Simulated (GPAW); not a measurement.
# TiP (F-43m) in GPAW: convergence with k mesh

Aim: find how far k mesh must go before the results for TiP settle, at PBEsol. This setting moves, with any that are tied to it; all else stays.

All numbers are computed with GPAW 26.7.0; they aren't measurements. Logs are shortened: lines on timing, memory, paths and dates and some standing lists are left out, and cuts for length are marked. The log counts tension as positive stress, the text compression.

## 1. The structure

Symmetry: F-43m, No. 216, cubic system. Conventional cell: a = 5.551 Å, b = 5.551 Å, c = 5.551 Å, α = 90.00°, β = 90.00°, γ = 90.00°. Around Ti (site symmetry -43m) lie 4 P at 2.40 Å. P (site symmetry -43m) is surrounded by 4 Ti at 2.40 Å.

The cell was built by a generator and needn't be a form met in nature.

## 2. With k mesh 2 × 2 × 2

Input file run.py:

```python
from ase.dft.bandgap import bandgap
from ase.io import read, write
from ase.units import GPa
from gpaw import GPAW, PW, setup_paths

setup_paths.insert(0, '.')

atoms = read('POSCAR')

calc = GPAW(mode=PW(600),
            xc='PBEsol',
            kpts={'size': (2, 2, 2), 'gamma': True},
            occupations={'name': 'fermi-dirac', 'width': 0.05},
            nbands=19,
            convergence={'density': 1e-05, 'energy': 1e-05},
            maxiter=100,
            txt='gpaw.txt')
atoms.calc = calc
energy = atoms.get_potential_energy()
forces = atoms.get_forces()
stress = atoms.get_stress()
calc.write('gs.gpw')
write('result.traj', atoms)
print(f'Energy: {energy:.6f} eV')
print('Forces (eV/A):')
print(forces.round(4))
print('Stress (GPa):', (stress / GPa).round(3))
print('Fermi level:', round(calc.get_fermi_level(), 4), 'eV')
print(f'Gap: {bandgap(calc)[0]:.4f} eV, direct: {bandgap(calc, direct=True)[0]:.4f} eV')
```

Input file POSCAR:

```
TiP
1.0
    0.0000000000      2.7753000000      2.7753000000
    2.7753000000      0.0000000000      2.7753000000
    2.7753000000      2.7753000000      0.0000000000
Ti P
1 1
Direct
    0.5000000000      0.5000000000      0.5000000000
    0.2500000000      0.2500000000      0.2500000000
```

Potentials or basis: PAW data sets generated in the run's folder for this functional, pw.

The run is started by

```bash
> gpaw-setup -f PBEsol P Ti
> OMP_NUM_THREADS=1 python run.py
```

Wall time 4.7 s (1 thread of Arm Neoverse V2, shared host); peak memory 0.14 GiB.

Results:

```
Free energy            : -13.5789 eV
Pressure               : -2.4 GPa
Band gap on the k mesh : none (metal or under the smearing width)
```

## 3. With k mesh 3 × 3 × 3

run.py, as its differences from that of step 2:

```diff
@@ -11,3 +11,3 @@
             xc='PBEsol',
-            kpts={'size': (2, 2, 2), 'gamma': True},
+            kpts={'size': (3, 3, 3), 'gamma': True},
             occupations={'name': 'fermi-dirac', 'width': 0.05},
```

POSCAR is that of step 2.

Potentials or basis: PAW data sets generated in the run's folder for this functional, pw.

The run is started by

```bash
> gpaw-setup -f PBEsol P Ti
> OMP_NUM_THREADS=1 python run.py
```

It took 5.2 s on 1 thread of Arm Neoverse V2, shared host; peak memory 0.14 GiB.

Results:

```
Free energy            : -13.9061 eV
Pressure               : -3.0 GPa
Band gap on the k mesh : none (metal or under the smearing width)
```

## 4. With k mesh 4 × 4 × 4

run.py, as its differences from that of step 3:

```diff
@@ -11,3 +11,3 @@
             xc='PBEsol',
-            kpts={'size': (3, 3, 3), 'gamma': True},
+            kpts={'size': (4, 4, 4), 'gamma': True},
             occupations={'name': 'fermi-dirac', 'width': 0.05},
```

POSCAR is that of step 3.

The run is started by

```bash
> gpaw-setup -f PBEsol P Ti
> OMP_NUM_THREADS=1 python run.py
```

Wall time 7 s (1 thread of Arm Neoverse V2, shared host); peak memory 0.15 GiB.

Results:

```
Free energy            : -13.8262 eV
Pressure               : -2.9 GPa
Band gap on the k mesh : none (metal or under the smearing width)
```

## 5. With k mesh 5 × 5 × 5

run.py, as its differences from that of step 4:

```diff
@@ -11,3 +11,3 @@
             xc='PBEsol',
-            kpts={'size': (4, 4, 4), 'gamma': True},
+            kpts={'size': (5, 5, 5), 'gamma': True},
             occupations={'name': 'fermi-dirac', 'width': 0.05},
```

POSCAR is that of step 4.

The run is started by

```bash
> gpaw-setup -f PBEsol P Ti
> OMP_NUM_THREADS=1 python run.py
```

Run time: 8 s. Hardware: 1 thread of Arm Neoverse V2, shared host; peak memory 0.15 GiB.

The run converged. Its results:

| Property | Result |
| --- | --- |
| Free energy | -13.8370 eV |
| Pressure | -3.1 GPa |
| Band gap on the k mesh | none (metal or under the smearing width) |

## 6. With k mesh 6 × 6 × 6

run.py, as its differences from that of step 5:

```diff
@@ -11,3 +11,3 @@
             xc='PBEsol',
-            kpts={'size': (5, 5, 5), 'gamma': True},
+            kpts={'size': (6, 6, 6), 'gamma': True},
             occupations={'name': 'fermi-dirac', 'width': 0.05},
```

POSCAR is that of step 5.

Potentials or basis: PAW data sets generated in the run's folder for this functional, pw.

The run is started by

```bash
> gpaw-setup -f PBEsol P Ti
> OMP_NUM_THREADS=1 python run.py
```

It took 11 s on 1 thread of Arm Neoverse V2, shared host; peak memory 0.15 GiB.

Results (log left out):

```yaml
Free_energy: -13.8444 eV
Pressure: -3.0 GPa
Band_gap_on_the_k_mesh: none (metal or under the smearing width)
```

## 7. With k mesh 8 × 8 × 8

run.py, as its differences from that of step 6:

```diff
@@ -11,3 +11,3 @@
             xc='PBEsol',
-            kpts={'size': (6, 6, 6), 'gamma': True},
+            kpts={'size': (8, 8, 8), 'gamma': True},
             occupations={'name': 'fermi-dirac', 'width': 0.05},
```

POSCAR is that of step 6.

The run is started by

```bash
> gpaw-setup -f PBEsol P Ti
> OMP_NUM_THREADS=1 python run.py
```

Wall time 17 s (1 thread of Arm Neoverse V2, shared host); peak memory 0.16 GiB.

Results (log left out):

```yaml
Free_energy: -13.8405 eV
Pressure: -3.0 GPa
Band_gap_on_the_k_mesh: none (metal or under the smearing width)
```

## 8. With k mesh 9 × 9 × 9

run.py, as its differences from that of step 7:

```diff
@@ -11,3 +11,3 @@
             xc='PBEsol',
-            kpts={'size': (8, 8, 8), 'gamma': True},
+            kpts={'size': (9, 9, 9), 'gamma': True},
             occupations={'name': 'fermi-dirac', 'width': 0.05},
```

POSCAR is that of step 7.

The run is started by

```bash
> gpaw-setup -f PBEsol P Ti
> OMP_NUM_THREADS=1 python run.py
```

Run time: 20 s. Hardware: 1 thread of Arm Neoverse V2, shared host; peak memory 0.16 GiB.

Results (log left out):

```
Free energy            : -13.8438 eV
Pressure               : -3.0 GPa
Band gap on the k mesh : none (metal or under the smearing width)
```

## 9. With k mesh 11 × 11 × 11

run.py, as its differences from that of step 8:

```diff
@@ -11,3 +11,3 @@
             xc='PBEsol',
-            kpts={'size': (9, 9, 9), 'gamma': True},
+            kpts={'size': (11, 11, 11), 'gamma': True},
             occupations={'name': 'fermi-dirac', 'width': 0.05},
```

POSCAR is that of step 8.

Potentials or basis: PAW data sets generated in the run's folder for this functional, pw.

The run is started by

```bash
> gpaw-setup -f PBEsol P Ti
> OMP_NUM_THREADS=1 python run.py
```

gpaw.txt:

```text
__  _  _
 | _ |_)|_||  |
 |__||  | ||/\| - 26.7.0

Input parameters:
  mode=PW(ecut=600.0),
  convergence={'density': 1e-05, 'energy': 1e-05},
  kpts=MonkhorstPack(size=(11, 11, 11), gamma=True),
  maxiter=100,
  nbands=19,
  occupations=Occupations(name='fermi-dirac', width=0.05),
  xc=XC(name='PBEsol')

Diagonalizing LCAO Hamiltonian
Converting LCAO to pw mode

           Ti

       P

Atoms  # Å, Bohr magnetons
|   | symbol |        x |        y |        z |    initial magnetic moments |
|---|--------|----------|----------|----------|-----------------------------|
| 0 |     Ti | 2.775300 | 2.775300 | 2.775300 | ( 0.0000,  0.0000,  0.0000) |
| 1 |      P | 1.387650 | 1.387650 | 1.387650 | ( 0.0000,  0.0000,  0.0000) |

Unit cell  # Å
| periodic |        x |        y |        z |  lengths |    angles |
|----------|----------|----------|----------|----------|-----------|
|      yes | 0.000000 | 2.775300 | 2.775300 | 3.924867 | 60.000000 |
|      yes | 2.775300 | 0.000000 | 2.775300 | 3.924867 | 60.000000 |
|      yes | 2.775300 | 2.775300 | 0.000000 | 3.924867 | 60.000000 |

Number of symmetries: 24
Symmetry operations  # r_c * U_cc + t_c -> r_c
|    | kind |            matrix            |
|----|------|------------------------------|
|  0 |  E   |  1, 0, 0,  0, 1, 0,  0, 0, 1 |
|  1 |  σ   |  1, 0, 0,  0, 0, 1,  0, 1, 0 |
|  2 |  σ   |  1, 0,-1,  0, 1,-1,  0, 0,-1 |
|  3 |  C3  |  1, 0,-1,  0, 0,-1,  0, 1,-1 |
|  4 |  C3  |  1,-1, 0,  0,-1, 1,  0,-1, 0 |
|  5 |  σ   |  1,-1, 0,  0,-1, 0,  0,-1, 1 |
|  6 |  σ   |  0, 1, 0,  1, 0, 0,  0, 0, 1 |
|  7 |  C3  |  0, 1, 0,  0, 0, 1,  1, 0, 0 |
|  8 |  C2  |  0, 1,-1,  1, 0,-1,  0, 0,-1 |
|  9 |  S4  |  0, 1,-1,  0, 0,-1,  1, 0,-1 |
| 10 |  C3  |  0, 0, 1,  1, 0, 0,  0, 1, 0 |
| 11 |  σ   |  0, 0, 1,  0, 1, 0,  1, 0, 0 |
| 12 |  S4  |  0, 0,-1,  1, 0,-1,  0, 1,-1 |
| 13 |  C3  |  0, 0,-1,  0, 1,-1,  1, 0,-1 |
| 14 |  S4  |  0,-1, 1,  1,-1, 0,  0,-1, 0 |
| 15 |  C2  |  0,-1, 1,  0,-1, 0,  1,-1, 0 |
| 16 |  C3  |  0,-1, 0,  1,-1, 0,  0,-1, 1 |
| 17 |  S4  |  0,-1, 0,  0,-1, 1,  1,-1, 0 |
| 18 |  S4  | -1, 1, 0, -1, 0, 1, -1, 0, 0 |
| 19 |  C3  | -1, 1, 0, -1, 0, 0, -1, 0, 1 |
| 20 |  C3  | -1, 0, 1, -1, 1, 0, -1, 0, 0 |
| 21 |  S4  | -1, 0, 1, -1, 0, 0, -1, 1, 0 |
| 22 |  σ   | -1, 0, 0, -1, 1, 0, -1, 0, 1 |
| 23 |  C2  | -1, 0, 0, -1, 0, 1, -1, 1, 0 |

BZ-sampling:
  Number of BZ points: 1331
  Number of IBZ points: 56

  Monkhorst-Pack size: [11, 11, 11]
  Monkhorst-Pack shift: [0, 0, 0]

K-points  # in reciprocal-cell coordinates
|     |                                coordinates |     weight |
|-----|--------------------------------------------|------------|
|   0 | (  0.00000000,   0.00000000,   0.00000000) | 0.00075131 |
|   1 | (  0.09090909,   0.09090909,   0.00000000) | 0.00450789 |
|   2 | (  0.09090909,   0.09090909,   0.09090909) | 0.00601052 |
|   3 | (  0.18181818,   0.09090909,   0.09090909) | 0.00901578 |
|   4 | (  0.18181818,   0.18181818,   0.00000000) | 0.00450789 |
|   5 | (  0.18181818,   0.18181818,   0.09090909) | 0.01803156 |
|   6 | (  0.18181818,   0.18181818,   0.18181818) | 0.00601052 |
|   7 | (  0.27272727,   0.18181818,   0.09090909) | 0.01803156 |
|   8 | (  0.27272727,   0.18181818,   0.18181818) | 0.01803156 |
|   9 | (  0.27272727,   0.27272727,   0.00000000) | 0.00450789 |
| ... |                                            |            |
|  55 | (  0.45454545,   0.45454545,   0.45454545) | 0.00601052 |

Plane wave coefficients: 1442
Cutoff: 600.0 eV

Spin-components: 1 (collinear spins)
Bands:           19
Projectors:      11
Spin-degeneracy: 2
Datatype:        complex128

Parallelization:
  kpt:    1
  domain: 1
  band:   1

Density:
  Valence electrons: 17.0
  Components: 1
  Grid points: [24 24 24]
  Charge: 0.0  # |e|

Potential:
  Grid points: [24 24 24]

species:
  Ti:
    name:    Titanium
    Z:       22.0
    valence: 12
    core:    10
    charge:  0.0  # [|e|]
    compensation charges:
      type: gauss
      rc: 0.38  # [Å]
      lmax: 2
    cutoffs:
      filter: 2.23  # [Å]
      core: 1.02  # [Å]
    projectors
    | kind |    occ | energy [eV] | rcut [Å] |
    |------|--------|-------------|----------|
    |   3s |  2.000 |     -62.441 |    1.270 |
    |   4s |  2.000 |      -4.477 |    1.270 |
    |   3p |  6.000 |     -38.776 |    1.058 |
    |   4p |  0.000 |      -1.449 |    1.058 |
    |   3d |  2.000 |      -4.275 |    1.058 |
    |    d |        |      22.937 |    1.058 |

    Using partial waves for Ti as LCAO basis

  P:
    name:    Phosphorus
    Z:       15.0
    valence: 5
    core:    10
    charge:  0.0  # [|e|]
    compensation charges:
      type: gauss
      rc: 0.30  # [Å]
      lmax: 2
    cutoffs:
      filter: 1.69  # [Å]
      core: 1.81  # [Å]
    projectors
    | kind |    occ | energy [eV] | rcut [Å] |
    |------|--------|-------------|----------|
    |   3s |  2.000 |     -13.916 |    0.953 |
    |   3p |  3.000 |      -5.479 |    0.953 |
    |    s |        |      13.296 |    0.953 |
    |    p |        |      21.732 |    0.953 |
    |    d |        |       0.000 |    0.953 |

    Using partial waves for P as LCAO basis

Reference energy: -32484.639391  # eV

eigensolver:
  PPCG
  Converge bands: occupied
  niter=2

density mixing:
  MSR1-Mixer
  Pratt-step length: 0.05
  Maximum mixing coefficient: 0.75
  Old densities: 10
  SVD Regularization: 0.005
  Good broyden scale: 1.0
  Trust region scale: 1.0
  Backstep threshold: 4.0
  History deletion threshold: 6.0
  Fourier metric: weight=20.0, sigma=0.015

occupation numbers:
  Fermi-Dirac:
    width: 0.0500  # eV

poisson solver:
  ecut: 4800.0  # eV

xc functional:
  name: PBEsol with 2 nearest neighbor stencil

convergence criteria:
- Maximum integral of absolute [dens]ity change: 1e-05 electrons / valence electron
- Maximum [total energy] change in last 3 cyles: 1e-05 eV / valence electron
- Maximum integral of absolute [eigenst]ate change: 4e-08 eV^2 / valence electron
maximum number of iterations: 100

SCF iterations
|iter     | |      energy | eigst |  dens |
|---------|-|-------------|-------|-------|
|iter:   1| |  -14.364905 | -0.12 |       |
|iter:   2| |  -14.187146 | -2.46 | -1.01 |
|iter:   3| |  -13.842612 | -1.79 | -1.08 |
|iter:   4| |  -13.837542 | -2.92 | -1.49 |
|iter:   5| |  -13.834514 | -3.23 | -1.75 |
|iter:   6| |  -13.834670 | -4.24 | -2.38 |
|iter:   7| |  -13.834647c| -5.53 | -3.10 |
|iter:   8| |  -13.834654c| -6.16 | -3.66 |
|iter:   9| |  -13.834653c| -7.93c| -4.64 |
|iter:  10| |  -13.834653c| -8.17c| -5.08c|

Converged in 10 steps
Energy contributions relative to reference atoms: (reference = -32484.639391)

Energy contributions:
  Kinetic:          12.876183
  Coulomb:         -13.630893
  Zero:             -0.013190
  External:          0.000000
  Xc:              -13.059260
  Entropy:          -0.014987
  Spinorbit:         0.000000
  ----------------------------
  Free energy:     -13.842147
  Extrapolated:    -13.834653

dipole moment: (-3.383308, -3.383308, -3.383308)  # |e|*Ang

Fermi level: 5.443
Eigenvalues  # (at kpt = [0.000, 0.000, 0.000])
| band index |      eig [eV] | occ [0-2] |
|------------|---------------|-----------|
|          0 |       -51.739 |     2.000 |
|          1 |       -28.104 |     2.000 |
|          2 |       -28.104 |     2.000 |
|          3 |       -28.104 |     2.000 |
|          4 |        -5.582 |     2.000 |
|          5 |         2.796 |     2.000 |
[... 8 lines left out ...]
|         14 |        12.885 |     0.000 |
|         15 |        12.885 |     0.000 |
|        ... |               |           |
|         18 |        17.725 |     0.000 |

No gap
No difference between direct/indirect transitions

Forces  # eV/Ang
|        x |       y |       z |
|----------|---------|---------|
| -0.00000 | 0.00000 | 0.00000 |  # Ti   0
| -0.00000 | 0.00000 | 0.00000 |  # P    1

Stress tensor  # eV/Ang^3
|        x |        y |        z |
|----------|----------|----------|
| 0.018747 | 0.000000 | 0.000000 |
| 0.000000 | 0.018747 | 0.000000 |
| 0.000000 | 0.000000 | 0.018747 |

# Writing to gs.gpw (mode='')
```

Run time: 30 s. Hardware: 1 thread of Arm Neoverse V2, shared host; peak memory 0.18 GiB.

Results:

```yaml
Free_energy: -13.8421 eV
Pressure: -3.0 GPa
Band_gap_on_the_k_mesh: none (metal or under the smearing width)
```

## 10. Summary

```tsv
k mesh	energy less the tightest run, at zero smearing (meV/atom)	pressure (GPa)	SCF cycles	CPU time (s)	peak memory (GiB)
2 × 2 × 2	132.84	-2.39	10	4.7	0.14
3 × 3 × 3	-28.29	-2.95	10	5.2	0.14
4 × 4 × 4	10.27	-2.88	10	7	0.15
5 × 5 × 5	3.25	-3.08	10	8	0.15
6 × 6 × 6	-0.64	-2.98	10	11	0.15
8 × 8 × 8	1.29	-2.98	10	17	0.16
9 × 9 × 9	-0.98	-3.03	10	20	0.16
11 × 11 × 11	0.00	-3.00	10	30	0.18
```

Against the tightest run, the energy stays within 1 meV/atom from 9 × 9 × 9 on; the pressure stays within 0.1 GPa from 5 × 5 × 5 on. Meshes of other sizes hit other points, so gaps and Fermi surfaces needn't settle smoothly. The tightest run that finished is the yardstick and may itself not be fully converged.
